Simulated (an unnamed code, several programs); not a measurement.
YIn3N4 as one 8-atom ordering (P3m1) on the wurtzite lattice, relaxed with PBE in the unnamed code (plane waves, PAW): the symmetry is P3m1 (No. 156, trigonal); a = 3.644 Å, c = 11.579 Å in the conventional setting, 16.64 Å³ an atom. In has 4 N at 2.20–2.21 Å; In has 4 N at 2.19–2.20 Å; In has 4 N at 2.20 Å; Y has 4 N at 2.22–2.30 Å; N has 4 In at 2.20 Å; N has 1 In at 2.19 Å and 3 Y at 2.22 Å; N has 3 In at 2.21 Å and 1 Y at 2.30 Å. The cell was then scaled with its shape and fractional coordinates held, which makes it stiffer than a relaxed compression. No spin polarisation and no zero-point or thermal motion; the cell was built from a prototype and may be hypothetical.

```csv
V (Å³/atom),E (meV/atom)
15.642,24.57
16.641,0.00
17.140,5.27
17.639,19.88
```

**Question.** Pass a cubic E = c₀ + c₁u + c₂u² + c₃u³, with u = V − 16.765 Å³, through these points.

**Answer.** c₀ = 0.34, c₁ = +5.446, c₂ = 21.410, c₃ = -2.3603 (meV and Å³).

**Question.** Where is the minimum, and what bulk modulus follows?

**Answer.** dE/du = 0 at u = -0.125, so V₀ = 16.64 Å³. B = V₀ d²E/dV² = 16.64 × (2c₂ + 6c₃u) = 16.64 × 44.585 = 742 meV/Å³, and 1 meV/Å³ is 0.16022 GPa: 119 GPa. A third-order Birch-Murnaghan fit to all five points gives 16.64 Å³ and 118 GPa.

**Question.** Predict the energy and the pressure at the withheld volume, 16.142 Å³.

**Answer.** With u = -0.623: E ≈ 5.83 meV and P = −dE/dV ≈ +3.84 GPa. The run gives 5.80 meV and, from its stress, +3.82 GPa.

Time and hardware: 5 of the runs behind this (PBE single point; inputs of 8 atoms) took 3.5 to 3.9 s of wall time each (median 3.8 s), on 2 threads of Arm Neoverse V2. Launch command: `dft run input.yaml --threads 2 --pin off --max-ram 3686MiB --backend cpu --events-out ev --progress --plain --runs-dir out`. The hosts were shared, and the unnamed code was a development build.
